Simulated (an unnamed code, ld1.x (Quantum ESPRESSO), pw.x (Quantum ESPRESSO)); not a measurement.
# Si (Z = 14): does the PAW potential hold in the solid?

| Quantity | Value |
| --- | --- |
| Element | silicon |
| Generator | ld1.x (Quantum ESPRESSO) 7.5 |
| Type | PAW |
| Functional | PBE |
| Relativity | scalar-relativistic |
| Frozen core | [Ne] |
| Valence charge | 4 |
| Reference configuration | 3s2 3p2 |
| Partial waves | 3s (bound): rcut 1.35, rcutus 1.45 bohr; 3s channel at 3 Ry: rcut 1.35, rcutus 1.45 bohr; 3p (bound): rcut 1.70, rcutus 2.25 bohr; 3p channel at 0.35 Ry: rcut 1.70, rcutus 2.25 bohr; 3d channel at 0.4 Ry: rcut 1.95, rcutus 2.30 bohr; 3d channel at 2.7 Ry: rcut 1.95, rcutus 2.30 bohr |
| Local potential | all-electron potential smoothed inside 1.80 bohr (lloc = -2) |
| Core correction | Bessel-smoothed model core, default radius (core density twice the valence density) |
| Augmentation charge | PSQ, radius 1.15 bohr |

Atomic tests: cutoffs needed: 18 Ry and 21 Ry (the cutoffs (Ry, on a coarse ladder) from which the occupation-weighted sum of valence levels, in a spherical-Bessel basis at the reference potential, stays within 10 and 1 mRy of its value at 400 Ry); ghost test: ghost state, extra bound levels that the all-electron valence spectrum of the same l lacks: s at -61.8 eV; a true bound ghost makes a file unfit for plane-wave use (spherical-Bessel basis up to 400 Ry, 20 bohr box); configuration tests: 1 of 7 tests not solved or not reliable.

Crystal test: bcc Si in pw.x 7.5, no spin, 15³ k-points, Fermi–Dirac smearing 0.01 Ry, cutoffs 40/460 Ry. The reference is all-electron LAPW (unnamed code) with the same functional, mesh and smearing; V0 and B0 come from Birch–Murnaghan fits to the pressures at five volumes. Errors are pseudo minus all-electron; Δ is the rms difference of the E(V) curves that follow from these fits, minima aligned, over ±6 % about the mean V0. Mesh and smearing are coarse, so the numbers serve the comparison and aren't converged zero-temperature values; the lattice is a test structure that the element need not adopt.

```
V (Å³/atom)  P all-electron (GPa)  P pseudo (GPa)
     13.863                  5.77           23.91
     14.228                  2.88           20.57
     14.593                  0.35           17.69
     14.958                 -1.86           15.06
     15.323                 -3.80           12.65
```

All-electron: a0 = 3.083 Å (V0 = 14.65 Å³/atom), B0 = 93.0 GPa.

Pseudopotential: mean pressure error (GPa): +17.31. The pressure does not cross zero within the volumes sampled, so no fit is given. This is a poor potential for the solid. Note: ghost state, extra bound levels that the all-electron valence spectrum of the same l lacks: s at -61.8 eV. A true bound ghost makes a file unfit for plane-wave use. Atomic configuration tests: 1 of 7 tests not solved or not reliable.

Task: At the middle volume, how do free energy and pressure move when the wave cutoff is lowered (ecutrho held at 460 Ry)?

Result:

| cutoff (Ry) | shift of F (meV/atom) | shift of P (GPa) |
| --- | --- | --- |
| 18 | +34637.1 | -948.79 |
| 24 | +7927.7 | -394.41 |
| 32 | +344.2 | -42.44 |

Input at the middle volume:

```
&control
  calculation='scf', prefix='x', pseudo_dir='./', outdir='./tmp', tstress=.true., disk_io='none'
/
&system
  ibrav=0, nat=1, ntyp=1, ecutwfc=40, ecutrho=460, nbnd=9,
  occupations='smearing', smearing='fd', degauss=0.01
/
&electrons
  conv_thr=1e-09, mixing_beta=0.4, electron_maxstep=70
/
ATOMIC_SPECIES
Si 1.0 Si.UPF
CELL_PARAMETERS angstrom
  -1.53943562 1.53943562 1.53943562
  1.53943562 -1.53943562 1.53943562
  1.53943562 1.53943562 -1.53943562
ATOMIC_POSITIONS crystal
Si 0.0000 0.0000 0.0000
K_POINTS automatic
15 15 15 0 0 0
```

```bash
pw.x < Si.scf.in > Si.scf.out
```

Lines of the output:

```
Message from routine setup:
     using ibrav=0 with symmetry is DISCOURAGED, use correct ibrav instead
     lattice parameter (alat)  =       5.0387  a.u.
     unit-cell volume          =      98.4784 (a.u.)^3
     number of electrons       =         4.00
     number of Kohn-Sham states=            9
     kinetic-energy cutoff     =      40.0000  Ry
     charge density cutoff     =     460.0000  Ry
     scf convergence threshold =      1.0E-09
     Exchange-correlation= SLA  PW   PBX  PBC
     number of k points=   120  Fermi-Dirac smearing, width (Ry)=  0.0100
     iteration #  1     ecut=    40.00 Ry     beta= 0.40
     total energy              =     -52.68453973 Ry
     estimated scf accuracy    <       3.10045216 Ry
     iteration #  2     ecut=    40.00 Ry     beta= 0.40
     total energy              =     -51.87003637 Ry
     estimated scf accuracy    <       0.94764079 Ry
     iteration #  3     ecut=    40.00 Ry     beta= 0.40
     total energy              =     -51.98329071 Ry
     estimated scf accuracy    <       0.00724771 Ry
     iteration #  4     ecut=    40.00 Ry     beta= 0.40
     total energy              =     -51.98440455 Ry
     estimated scf accuracy    <       0.00197581 Ry
     iteration #  5     ecut=    40.00 Ry     beta= 0.40
     total energy              =     -51.98467907 Ry
     estimated scf accuracy    <       0.00000908 Ry
     iteration #  6     ecut=    40.00 Ry     beta= 0.40
     total energy              =     -51.98469613 Ry
     estimated scf accuracy    <       0.00000487 Ry
     iteration #  7     ecut=    40.00 Ry     beta= 0.40
     total energy              =     -51.98469670 Ry
     estimated scf accuracy    <       0.00000008 Ry
     iteration #  8     ecut=    40.00 Ry     beta= 0.40
     total energy              =     -51.98469684 Ry
     estimated scf accuracy    <       0.00000002 Ry
     iteration #  9     ecut=    40.00 Ry     beta= 0.40
     total energy              =     -51.98469688 Ry
     estimated scf accuracy    <       0.00000002 Ry
     iteration # 10     ecut=    40.00 Ry     beta= 0.40
     total energy              =     -51.98469686 Ry
     estimated scf accuracy    <       0.00000002 Ry
     iteration # 11     ecut=    40.00 Ry     beta= 0.40
     the Fermi energy is     7.0807 ev
!    total energy              =     -51.98469688 Ry
     estimated scf accuracy    <          9.2E-11 Ry
     smearing contrib. (-TS)   =      -0.00136629 Ry
     The total energy is F=E-TS. E is the sum of the following terms:
     one-electron contribution =       0.36906957 Ry
     hartree contribution      =       2.71182680 Ry
     xc contribution           =     -12.65822556 Ry
     ewald contribution        =     -10.00782043 Ry
     one-center paw contrib.   =     -32.39818096 Ry
     convergence has been achieved in  11 iterations
          total   stress  (Ry/bohr**3)                   (kbar)     P=      176.91
     Message from routine punch:
     Nothing written, as per user request (disk_io='none')
```

The run at the middle volume (120 k-points, 11 iterations) took about 16 s on one core of a shared host (Neoverse-V1, 32 threads, 247 GiB, load 14).
